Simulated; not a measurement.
Molecular dynamics on a 2×2×2 supercell (16 atoms) of NaH (zincblende), relaxed with r2SCAN. Forces come from r2SCAN in a plane-wave code: Langevin thermostat and barostat (NPT), 1000 K, steps of 1 fs. Classical nuclei, no spin polarisation; a few dozen steps show the first response, not equilibrium. The structure comes from a prototype and may be hypothetical.

```yaml
crystal:
  lattice:
    - [0.0, 5.1938421228, 5.1938421228]
    - [5.1938421228, 0.0, 5.1938421228]
    - [5.1938421228, 5.1938421228, 0.0]
  atoms:
    - { symbol: Na, position: [0.0, 0.0, 0.0] }
    - { symbol: H, position: [0.125, 0.125, 0.125] }
    - { symbol: Na, position: [0.0, 0.0, 0.5] }
    - { symbol: H, position: [0.125, 0.125, 0.625] }
    - { symbol: Na, position: [0.0, 0.5, 0.0] }
    - { symbol: H, position: [0.125, 0.625, 0.125] }
    - { symbol: Na, position: [0.0, 0.5, 0.5] }
    - { symbol: H, position: [0.125, 0.625, 0.625] }
    - { symbol: Na, position: [0.5, 0.0, 0.0] }
    - { symbol: H, position: [0.625, 0.125, 0.125] }
    - { symbol: Na, position: [0.5, 0.0, 0.5] }
    - { symbol: H, position: [0.625, 0.125, 0.625] }
    - { symbol: Na, position: [0.5, 0.5, 0.0] }
    - { symbol: H, position: [0.625, 0.625, 0.125] }
    - { symbol: Na, position: [0.5, 0.5, 0.5] }
    - { symbol: H, position: [0.625, 0.625, 0.625] }
kpoints:
  mp_grid: { grid: [2, 2, 2] }
hamiltonian:
  xc: r2scan
scf:
  occupations: { method: fermi_dirac, width: 0.086 }
md:
  ensemble: npt_langevin
  temperature: 1000
  timestep: 1.0
  n_steps: 40
  initial_velocities: maxwell_boltzmann
  seed: 84
```

Command: `dft run input.yaml --threads 4 --pin off --max-ram 3686MiB --backend cpu --events-out ev --progress --plain --runs-dir out`.

```
step  t (fs)  T (K)  free energy F from step 0 (meV/atom)  kinetic energy (meV/atom)  pressure (GPa)  volume (Å³/atom)  largest force (eV/Å)
   0       0    938                                   0.0                      121.2            0.74             17.51                  0.00
   1       1    948                                   1.3                      122.6            0.77             17.51                  0.13
   2       2    890                                   5.2                      115.0            0.78             17.51                  0.27
   3       3    811                                  11.2                      104.8            0.80             17.51                  0.42
   4       4    777                                  18.7                      100.4            0.87             17.51                  0.56
   5       5    711                                  27.1                       91.9            0.93             17.51                  0.68
   6       6    620                                  35.7                       80.1            0.96             17.52                  0.77
   7       7    603                                  43.9                       78.0            1.04             17.52                  0.84
   8       8    537                                  51.3                       69.4            1.06             17.53                  0.88
   9       9    468                                  57.7                       60.5            1.06             17.54                  0.90
  10      10    469                                  62.8                       60.6            1.10             17.55                  0.89
  11      11    486                                  66.3                       62.8            1.13             17.55                  0.86
  12      12    516                                  68.1                       66.7            1.14             17.56                  0.80
  13      13    506                                  68.4                       65.5            1.11             17.56                  0.81
  14      14    544                                  67.1                       70.3            1.09             17.57                  0.80
  15      15    519                                  64.5                       67.1            1.01             17.57                  0.76
  16      16    482                                  61.6                       62.4            0.91             17.57                  0.73
  17      17    544                                  58.6                       70.4            0.90             17.58                  0.71
  18      18    574                                  55.7                       74.2            0.86             17.59                  0.66
  19      19    677                                  52.9                       87.5            0.89             17.60                  0.61
  20      20    723                                  50.3                       93.5            0.89             17.61                  0.59
  21      21    760                                  48.7                       98.2            0.88             17.63                  0.62
  22      22    807                                  48.2                      104.3            0.91             17.64                  0.65
  23      23    816                                  48.6                      105.5            0.91             17.66                  0.69
  24      24    856                                  50.0                      110.7            0.95             17.68                  0.74
  25      25    868                                  52.4                      112.1            0.98             17.70                  0.78
  26      26    839                                  55.8                      108.4            1.00             17.72                  0.81
  27      27    814                                  60.0                      105.2            1.03             17.74                  0.86
  28      28    781                                  64.5                      100.9            1.06             17.76                  0.93
  29      29    760                                  68.2                       98.2            1.07             17.78                  0.99
  30      30    791                                  70.9                      102.2            1.12             17.81                  1.01
  31      31    716                                  73.5                       92.6            1.08             17.84                  1.02
  32      32    705                                  75.7                       91.1            1.08             17.87                  1.00
  33      33    703                                  77.2                       90.9            1.08             17.90                  1.00
  34      34    674                                  78.4                       87.2            1.06             17.93                  0.99
  35      35    629                                  78.9                       81.3            1.02             17.95                  1.01
  36      36    635                                  78.1                       82.0            1.00             17.97                  1.02
  37      37    719                                  76.8                       92.9            1.03             18.00                  1.07
  38      38    810                                  75.6                      104.7            1.05             18.02                  1.11
```

The temperature starts at 938 K, is lowest at step 9 (468 K, 9 fs) and ends at 810 K. The atoms start on their lattice sites with kinetic energy alone, so much of it first passes into potential energy. The job's limit cut the run after 38 of 40 steps.

Positions (Å) and forces (eV/Å) at step 38:
```
cell (Å): 0.000 5.243 5.243; 5.243 0.000 5.243; 5.243 5.243 0.000
Na  -0.028   0.203  -0.343    -0.085  -0.159   0.243
H    1.377   1.203   1.575    -0.319   0.333  -0.641
Na   2.585   2.592   0.173    -0.301  -0.282  -0.405
H    3.775   4.028   0.826     0.395   0.435   0.562
Na   2.291  -0.029   2.808     0.889  -0.176  -0.087
H    3.792   1.762   3.836     0.149  -0.644  -0.134
Na   5.135   2.747   2.705     0.448   0.199  -0.490
H    6.439   4.088   4.010    -0.408  -0.372   0.373
Na   0.051   2.423   2.735    -0.031   0.397   0.277
H    1.340   4.181   3.984     0.302  -0.320  -0.215
Na   3.031   5.115   2.737    -0.856  -0.306  -0.642
H    3.849   6.338   3.927     0.411   0.606   0.546
Na   2.811   2.664   5.255    -0.637   0.498   0.670
H    4.067   3.819   6.930    -0.190   0.263  -0.318
Na   5.161   5.409   5.414     0.187  -0.171   0.337
H    6.454   6.966   6.553     0.047  -0.303  -0.077
```

The r2SCAN dynamics run behind this (16 atoms in its input) was stopped at its time limit after 7.6 min of wall time on 4 threads (processor not recorded). The program was a development build.
